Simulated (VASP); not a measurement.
## BeSe (zincblende), PBEsol relaxation of cell and atoms: the unnamed code's output and VASP's

Start cell

```yaml
crystal:
  lattice:
    - [0.00000, 2.58891, 2.58891]
    - [2.58891, 0.00000, 2.58891]
    - [2.58891, 2.58891, 0.00000]
  atoms:
    - { symbol: Be, position: [0.00000, 0.00000, 0.00000] }
    - { symbol: Se, position: [0.25000, 0.25000, 0.25000] }
```

The unnamed code printed

```
basis re-selected at this cell: Δ(F+E_penalty+E_count) = +8.001e-5 eV, ΔP = -0.001 GPa vs the last step (what re-selecting the basis moved, of the pressure what is left beyond the Pulay correction that the steps carried, after the strain that the cell walked since its last selection, with what the two solves' SCF thresholds leave and, on support functions, any second-order correction that the steps lacked; it is no measure of the basis error at this ecutwfc). This SCF's stress stands 1.52e-2 GPa from its target on what of the cell is left free (relax.cell.stress_tol is 5.00e-2 GPa) and its largest allowed force component is 7.75e-17 eV/Å (relax.f_tol is 5.00e-3 eV/Å): within both
SCF converged after 5 iterations
Free energy (F): -5516.161871 eV
Harris-Foulkes:  -5516.161871 eV  (|F-HF|=1.82e-12)
Internal energy: -5516.161871 eV  (E = F + TS)
E sigma→0 (E₀):  -5516.161871 eV
Fermi energy:    8.243442 eV
--- Per-component energies (eV) ---
  E_band       = -383.828518
  E_kinetic    = 139.427878
  E_local      = -2516.319322  (includes V_loc(G=0)·N_el)
  E_nonlocal   = -588.896783
  E_hartree    = 1241.875834
  E_xc         = -123.177805
  E_vxc        = -119.276494  (∫ρ·V_xc dr)
  E_paw        = -1924.549529  (= ΣΔE_a)
  E_vpaw       = 217.485130  (= ΣTr[D̂ρ^β])
  E_aug_tail   = -0.000563  (compensation charges beyond the density's cutoff)
  E_ewald      = -1745.539562
  E_core_change = 1.017982  (= ΣΔE_core)
  E_smearing   = -0.000000  (= −TS)
  E_closure    = 0.000000  (closes the sum)
  Σ components = -5516.161871   (vs F -5516.161871, Δ=0.00e0)
--- Forces (eV/Å), atoms counted from 1 ---
  atom   1  Be     0.00000000     0.00000000    -0.00000000
  atom   2  Se    -0.00000000    -0.00000000    -0.00000000
  max |Σ_I F_I| component: 1.41e-16 eV/Å
--- Stress (GPa, compression-positive) ---
        0.015245      -0.000000      -0.000000
       -0.000000       0.015245       0.000000
       -0.000000       0.000000       0.015245
  P = ⅓ Tr σ = 0.0152 GPa (0.152 kbar)
--- Relaxed structure (3 steps of the walk, 3 accepted, 1 SCFs on fresh bases) ---
  F+E_penalty+E_count = -5516.16187082 eV   max|allowed force component| = 7.748e-17 eV/Å   (the final SCF, on the basis selected at the relaxed cell)
  cell:  # Å, volume = 33.7238 Å³
    - [-1.1464587074015058e-34, 2.564299798969538, 2.564299798969538]
    - [2.564299798969538, 6.407430331366203e-33, 2.564299798969538]
    - [2.564299798969538, 2.564299798969538, 5.5030017955272367e-33]
  atoms:
    - { symbol: Be, position: [-9.736777582484598e-34, 7.4972799928801025e-34, 1.1844540019759418e-33] }
    - { symbol: Se, position: [0.25, 0.25, 0.25] }
```

Each program uses its own PAW datasets. VASP's cell holds 8 valence electrons and the unnamed code's 18.

What does VASP give for the same cell and level of theory?

relaxed cell vector lengths 3.631, 3.631, 3.631 Å; relaxed cell volume 33.85 Å³.

From OUTCAR

```
k-points           NKPTS =     29   k-points in BZ     NKDIM =     29   number of bands    NBANDS=     11

   NELECT =       8.0000    total number of electrons

   dimension x,y,z NGX =    30 NGY =   30 NGZ =   30
   dimension x,y,z NGXF=    60 NGYF=   60 NGZF=   60

  energy-cutoff  :      600.00
  volume of cell :       33.85
      direct lattice vectors                 reciprocal lattice vectors
     0.000000000  2.567590800  2.567590800    -0.194735080  0.194735080  0.194735080
     2.567590800  0.000000000  2.567590800     0.194735080 -0.194735080  0.194735080
     2.567590800  2.567590800  0.000000000     0.194735080  0.194735080 -0.194735080

 k-points in reciprocal lattice and weights: KPOINTS created by Atomic Simulation Env
   0.00000000  0.00000000  0.00000000       0.002
   0.12500000  0.00000000  0.00000000       0.016
   0.25000000  0.00000000  0.00000000       0.016
   0.37500000  0.00000000  0.00000000       0.016
   0.50000000  0.00000000  0.00000000       0.008
   0.12500000  0.12500000  0.00000000       0.012
   0.25000000  0.12500000  0.00000000       0.047
   0.37500000  0.12500000  0.00000000       0.047
   ...

 E-fermi :   3.7795

 k-point     1 :       0.0000    0.0000    0.0000
  band No.  band energies     occupation
      1     -10.5310      2.00000
      2       3.3330      2.00000
      3       3.3330      2.00000
      4       3.3330      2.00000
      5       7.5945      0.00000
      6       8.3082      0.00000
      7       8.3082      0.00000
      8       8.3082      0.00000
      9      15.2481      0.00000
     10      15.8366      0.00000
     11      15.8366      0.00000

 k-point     2 :       0.1250    0.0000    0.0000
  band No.  band energies     occupation
      1     -10.3755      2.00000
      2       1.9932      2.00000
      3       3.1187      2.00000
      4       3.1187      2.00000
      5       7.8238      0.00000
      6       8.6610      0.00000
      7       8.6610      0.00000
      8       9.4407      0.00000
      9      14.8576      0.00000
     10      14.8576      0.00000
     11      15.3988      0.00000

 k-point     3 :       0.2500    0.0000    0.0000
  band No.  band energies     occupation
      1      -9.9517      2.00000
      2      -0.1250      2.00000
      3       2.6992      2.00000
      4       2.6992      2.00000
      5       7.7491      0.00000
      6       9.2045      0.00000
      7       9.2045      0.00000
      8      11.6173      0.00000
      9      14.5326      0.00000
     10      14.5326      0.00000
     11      15.2296      0.00000

 k-point     4 :       0.3750    0.0000    0.0000
  band No.  band energies     occupation
      1      -9.4274      2.00000
      2      -1.7981      2.00000
      3       2.3657      2.00000
      4       2.3657      2.00000
      5       7.6490      0.00000
      6       9.3012      0.00000
      7       9.3012      0.00000
      8      12.9619      0.00000
      9      15.6262      0.00000
     10      15.8177      0.00000
     11      15.8177      0.00000

 k-point     5 :       0.5000    0.0000    0.0000
  band No.  band energies     occupation
      1      -9.1631      2.00000
      2      -2.4592      2.00000
      3       2.2446      2.00000
      4       2.2446      2.00000
      5       7.6086      0.00000
      6       9.2442      0.00000
      7       9.2442      0.00000
      8      13.1570      0.00000
      9      16.7522      0.00000
     10      17.5969      0.00000
     11      17.5969      0.00000

 k-point     6 :       0.1250    0.1250    0.0000
  band No.  band energies     occupation
      1     -10.3236      2.00000
      2       2.1939      2.00000
      3       2.7091      2.00000
      4       2.7091      2.00000
      5       7.7388      0.00000
      6       9.0041      0.00000
      7       9.2807      0.00000
      8       9.2807      0.00000
      9      13.3664      0.00000
     10      16.0152      0.00000
     11      16.1640      0.00000

 k-point     7 :       0.2500    0.1250    0.0000
  band No.  band energies     occupation
      1      -9.9880      2.00000
      2       0.5065      2.00000
      3       2.2229      2.00000
      4       2.4016      2.00000
      5       7.8192      0.00000
      6       9.1888      0.00000
      7      10.0739      0.00000
      8      10.5018      0.00000
      9      13.3355      0.00000
     10      15.9694      0.00000
     11      16.4271      0.00000

 k-point     8 :       0.3750    0.1250    0.0000
  band No.  band energies     occupation
      1      -9.4859      2.00000
      2      -1.2312      2.00000
      3       1.9163      2.00000
      4       1.9318      2.00000
      5       7.9760      0.00000
      6       9.3684      0.00000
      7      10.2574      0.00000
      8      11.3435      0.00000
      9      15.1121      0.00000
     10      16.2795      0.00000
     11      16.8093      0.00000

 ...

  Total        0.0012831      0.0012831      0.0012831     -0.0000000      0.0000000     -0.0000000
  in kB        0.0607250      0.0607250      0.0607250     -0.0000000      0.0000000     -0.0000000
  external PRESSURE =       0.0607250 kB  Pullay stress =       0.0000000 kB

 POSITION                                       TOTAL-FORCE (eV/Angst)
 -----------------------------------------------------------------------------------
      0.00000      0.00000      0.00000         0.000000      0.000000      0.000000
      1.28380      1.28380      1.28380        -0.000000     -0.000000     -0.000000
 -----------------------------------------------------------------------------------
    total drift:                                0.000000      0.000000      0.000000

  FREE ENERGIE OF THE ION-ELECTRON SYSTEM (eV)
  ---------------------------------------------------
  free  energy   TOTEN  =        -9.4496636976 eV

  energy  without entropy=       -9.4496636976  energy(sigma->0) =       -9.44966370
```

Run time: the PBEsol relaxation behind this (2 atoms in its input) needed 15 s of wall time on one MPI rank of Intel Xeon Platinum 8488C. Launch command: `mpirun -np 1 vasp_std`. The host was shared with other jobs, which can slow a run.
